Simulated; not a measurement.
**BaO: modes and screening against the lattice constant**

Method: DFT PBE, scalar-relativistic, plane waves, PAW. Settings: 420 eV plane-wave cutoff, Γ-centred 8×8×8 mesh, fixed occupations. No spin polarisation. Phonons by linear response, acoustic sum rule imposed.

The cell is fixed (symmetry leaves no force on the atoms) and stands under 0.4 GPa:
```xyz
2
Lattice="3.3342 0.0000 0.0000 0.0000 3.3342 0.0000 0.0000 0.0000 3.3342" Properties=species:S:1:pos:R:3 pbc="T T T"
Ba    0.0000    0.0000    0.0000
O     1.6671    1.6671    1.6671
```

Its imaginary modes show that this cell, the ideal cubic caesium chloride prototype, isn't a minimum of the energy. Spin–orbit coupling is left out, which matters for heavy elements.

At a = 3.261 Å: the cell is the ideal cubic caesium chloride prototype; this isn't the usual structure of the compound.

Q: How do the optical zone-centre modes (counted from the lowest optical one, degenerate ones once; i marks imaginary ones; without the LO field) and the screening change over a = 3.261 and 3.334 Å?

A:
| a (Å) | 3.261 | 3.334 |
| --- | --- | --- |
| pressure (GPa) | 6.3 | 0.4 |
| gap on the mesh (eV) | 1.81 | 1.87 |
| ε∞ | 5.32 | 5.25 |
| ε0 | 216.3 | unstable |
| mode 1 (cm⁻¹) | 63 | 84i |

Cost: 2 runs of about 1.3 core-minutes in all, on Arm Neoverse N1 (shared hosts).